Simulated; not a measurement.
The calculation used an electronic-structure code, DFT PBE, scalar-relativistic, plane waves, PAW. All cells share a 420 eV cutoff and Γ-centred k meshes spaced about 0.3 Å⁻¹ or finer (0.25 for metals, 2π included). No spin polarisation.

Temperature and zero-point effects are left out.

Compare these two cells of Sn₃TeS₂, each relaxed at this level.

A.

```cif
data_structure
_symmetry_space_group_name_H-M 'I4/mmm'
_symmetry_Int_Tables_number 139
_cell_length_a 4.3050
_cell_length_b 4.3050
_cell_length_c 18.0732
_cell_angle_alpha 90.000
_cell_angle_beta 90.000
_cell_angle_gamma 90.000
_cell_volume 334.95
loop_
_atom_site_label
_atom_site_type_symbol
_atom_site_symmetry_multiplicity
_atom_site_Wyckoff_symbol
_atom_site_fract_x
_atom_site_fract_y
_atom_site_fract_z
_atom_site_occupancy
Sn1 Sn 4 e 0.00000 0.00000 0.17558 1
Sn2 Sn 2 b 0.50000 0.50000 0.00000 1
Te1 Te 2 a 0.00000 0.00000 0.00000 1
S1 S 4 e 0.00000 0.00000 0.33264 1
```

B.

```cif
data_structure
_symmetry_space_group_name_H-M 'Immm'
_symmetry_Int_Tables_number 71
_cell_length_a 4.2543
_cell_length_b 6.1065
_cell_length_c 12.7749
_cell_angle_alpha 90.000
_cell_angle_beta 90.000
_cell_angle_gamma 90.000
_cell_volume 331.88
loop_
_atom_site_label
_atom_site_type_symbol
_atom_site_symmetry_multiplicity
_atom_site_Wyckoff_symbol
_atom_site_fract_x
_atom_site_fract_y
_atom_site_fract_z
_atom_site_occupancy
Sn1 Sn 2 d 0.00000 0.50000 0.00000 1
Sn2 Sn 4 j 0.50000 0.00000 0.81671 1
Te1 Te 2 a 0.00000 0.00000 0.00000 1
S1 S 4 i 0.50000 0.50000 0.83789 1
```

Problem. Which is lower in energy, and by how much?

Solution. B is lower, by 17 meV/atom. A has Te and S ordered on rock salt sites, space group I4/mmm (No. 139), 27.9 Å³/atom and a gap of 0.02 eV on its mesh; B has Te and S ordered on rock salt sites, space group Immm (No. 71), 27.7 Å³/atom and a gap of 0.05 eV. Counting S or Te atoms around Sn (for each partner element, those within 1.25 times its shortest distance or 1.15 times the sum of covalent radii, where it is the nearest in units of that sum or under 1.3), A and B both have Sn 6. Both come from trial cells of a structure search, whose lowest cell (Cm, 28.0 Å³/atom) lies 29 meV/atom below the lower of the two.

Spin–orbit coupling, which can matter for Te, is left out. Small gaps are read on the mesh alone, and bands can cross between its points. Cells relaxed within their symmetry can be saddle points. Some structure types and database cells were kept out of the candidates from the start, so a known form may be missing.

Timing: 3 of the runs behind this (PBE cell relaxation; inputs of 6 atoms) took 2.4 to 7.2 min of wall time each, on 1 to 4 threads of Arm Neoverse V2. Launch command of the longest: `dft run input.yaml --threads 1 --pin off --max-ram 2560MiB --backend cpu --events-out ev --progress --plain --runs-dir out`. The hosts were shared, and the program was a development build.
